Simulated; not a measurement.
Computed with DFT PBE, scalar-relativistic, plane waves, PAW. All cells share a 420 eV cutoff and Γ-centred k meshes spaced about 0.3 Å⁻¹ or finer (0.25 for metals, 2π included). No spin polarisation.

These are static total energies at zero pressure.

Two relaxed structures of Sc2Ga5As:

A.

```
Sc Ga As
1.0
     4.06949    0.00000    0.00000
     0.00000    4.06949    0.00000
     0.00000    0.00000   17.82110
Sc Ga As
4 10 2
Direct
  0.00000 0.50000 0.92505
  0.50000 0.00000 0.07495
  0.50000 0.00000 0.30425
  0.00000 0.50000 0.69575
  0.00000 0.00000 0.19593
  0.50000 0.50000 0.19593
  0.50000 0.50000 0.80407
  0.00000 0.00000 0.80407
  0.00000 0.50000 0.32011
  0.50000 0.50000 0.57190
  0.50000 0.50000 0.42810
  0.00000 0.00000 0.57190
  0.00000 0.00000 0.42810
  0.50000 0.00000 0.67989
  0.00000 0.50000 0.07638
  0.50000 0.00000 0.92362
```

B.

```
Sc Ga As
1.0
    -2.88416    2.88416    4.30988
     2.88416   -2.88416    4.30988
     2.88416    2.88416   -4.30988
Sc Ga As
2 5 1
Direct
  0.50000 0.00000 0.50000
  0.00000 0.50000 0.50000
  0.50000 0.50000 0.00000
  0.50000 0.00000 0.00000
  0.00000 0.00000 0.50000
  0.00000 0.50000 0.00000
  0.50000 0.50000 0.50000
  0.00000 0.00000 0.00000
```

Task: Which form is favoured at zero pressure, and by what margin per atom?

Result: A is lower, by 23 meV/atom. A has space group P4/nmm (No. 129), 18.4 Å³/atom and no gap on its mesh; B has space group I4/mmm (No. 139), 17.9 Å³/atom and no gap. Counting Ga or Sc atoms around As (for each partner element, those within 1.25 times its shortest distance or 1.15 times the sum of covalent radii, where it is the nearest in units of that sum or under 1.3; a plus sign parts groups by distance over the sum of covalent radii), A has As 5+4 and B has As 4+8. In A, Sc on its first site is surrounded by 1 As at 2.70 Å, 4 As at 2.88 Å and 4 Ga at 2.96 Å; Ga on a site of symmetry 2mm is surrounded by 4 Sc at 2.80–2.96 Å, 6 Ga at 2.88–3.01 Å and 2 As at 2.95 Å; As has 1 Sc at 2.70 Å, 4 Sc at 2.88 Å and 4 Ga at 2.95 Å; 3 more sites not described. In B, around Sc lie 10 Ga at 2.88–2.97 Å and 2 As at 2.88 Å; Ga on a site of symmetry 4/mmm has 4 Sc at 2.88 Å and 8 Ga at 2.97 Å; around As lie 4 Sc at 2.88 Å and 8 Ga at 2.97 Å; 1 more site not described. Both come from trial cells of a structure search.

For metals, differences of a few meV/atom aren't resolved. Trial moments fell under 0.15 μB along the way in P4/nmm and I4/mmm; another start might hold them. Cells relaxed within their symmetry can be saddle points.

Wall-clock times with 8 to 16 atoms in the input, where recorded: PBE single point (2 runs), 34 to 74 s each; PBE cell relaxation (2 runs), 3.6 to 8 min each. They ran on one thread of Intel Xeon at 2.7 GHz. Launch command: `dft run input.yaml --threads 1 --pin off --max-ram 2560MiB --backend cpu --events-out ev --progress --plain --runs-dir out`. The times give a sense of scale, and aren't a controlled comparison. The hosts were shared, and the program was a development build.
